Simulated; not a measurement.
**Sn₃GeTe₄: competing structures**

The calculation used DFT PBE, scalar-relativistic, plane waves, PAW. Settings: cutoff 420 eV, Γ-centred meshes spaced at most about 0.3 Å⁻¹, and about 0.25 Å⁻¹ or finer for metals (2π included), Gaussian smearing. No spin polarisation.

Formation energies are uncorrected and refer to the elements' standard structures at the same level. The references include grey tin.

Temperature and zero-point effects are left out. The comparison covers the computed candidates alone. The k mesh leaves some 4 meV/atom of noise in the energy of each metallic cell. These runs have no spin–orbit coupling, which can matter for Te. Kohn–Sham gaps at this level usually fall short of measured ones. The missing spin–orbit coupling can work the other way here. The reference form of Te is held partly by dispersion forces, which this level lacks.

Invented guesses were relaxed alike, and ends that match in structure were merged. ΔE counts from the first row. Coordination counts Te atoms around Ge and Sn (those within 1.25 times the shortest such distance or 1.15 times the sum of covalent radii, 1.27 where that leaves under three; a plus sign parts nearer from farther groups; the shortest distance is added where it exceeds 1.18 times the sum of covalent radii). The ends were matched against large subsets of the Crystallography Open Database and the Materials Project, so a missing match doesn't prove that a structure is unreported.

| # | reached from | type and space group | atoms | Å³/atom | coordination | ΔE (meV/atom) | gap on mesh (eV) | in databases |
| --- | --- | --- | --- | --- | --- | --- | --- | --- |
| 1 | Sn and Ge ordered on rock salt sites | R3m (No. 160) | 8 | 32.4 | Sn 6, Ge 3+3 | 0 | 0.22 | no match |
| 2 | Sn and Ge ordered on rock salt sites | I4/mmm (No. 139) | 8 | 31.5 | Sn 6, Ge 6 from 3.1 Å | 11 | 0.02 | no match |
| 3 | Sn and Ge ordered on rock salt sites | P4/mmm (No. 123) | 8 | 31.6 | Sn 6, Ge 6 from 3.0 Å | 12 | 0.00 | no match |
| 4 | Sn and Ge ordered on rock salt sites | Pm-3m (No. 221) | 8 | 31.6 | Sn 6, Ge 6 from 3.2 Å | 16 | 0.19 | no match |

The lowest: Space group R3m (No. 160), trigonal, a = 8.938 Å, c = 11.246 Å. Sn is surrounded by 6 Te at 3.09–3.29 Å; around Ge lie 3 Te at 2.86 Å and 3 Te at 3.55 Å; Te on a site of symmetry m is surrounded by 1 Ge at 2.86 Å, 4 Sn at 3.11–3.28 Å and 1 Ge at 3.55 Å; around Te on a site of symmetry 3m lie 3 Sn at 3.09 Å and 3 Sn at 3.29 Å. Its energy over the elements is −0.228 eV/atom. Whether it is stable depends on the other phases of the system, which aren't compared here. An observed structure of this formula, if there is one, may be missing.

```cif
data_structure
_symmetry_space_group_name_H-M 'R3m:H'
_symmetry_Int_Tables_number 160
_cell_length_a 8.9384
_cell_length_b 8.9384
_cell_length_c 11.2460
_cell_angle_alpha 90.000
_cell_angle_beta 90.000
_cell_angle_gamma 120.000
_cell_volume 778.12
loop_
_atom_site_label
_atom_site_type_symbol
_atom_site_symmetry_multiplicity
_atom_site_Wyckoff_symbol
_atom_site_fract_x
_atom_site_fract_y
_atom_site_fract_z
_atom_site_occupancy
Sn1 Sn 9 b 0.66630 0.83315 0.83788 1
Ge1 Ge 3 a 0.33333 0.66667 0.14870 1
Te1 Te 9 b 0.01190 0.50595 0.02297 1
Te2 Te 3 a 0.33333 0.66667 0.68607 1
```

The second: Space group I4/mmm (No. 139), tetragonal, a = 6.321 Å, c = 12.625 Å. Sn on a site of symmetry -4m2 has 6 Te at 3.16 Å; Sn on a site of symmetry 4/mmm is surrounded by 6 Te at 3.16–3.26 Å; Ge has 6 Te at 3.06–3.16 Å; Te on a site of symmetry mmm is surrounded by 4 Sn at 3.16 Å and 2 Ge at 3.16 Å; 1 more site not described. Counting Te atoms around Ge and Sn, the first has Sn 6, Ge 3+3 and the second has Sn 6, Ge 6 from 3.1 Å. Cells relaxed within their symmetry can be saddle points. Some candidate types were left out of the draw beforehand, so a known form may be missing.
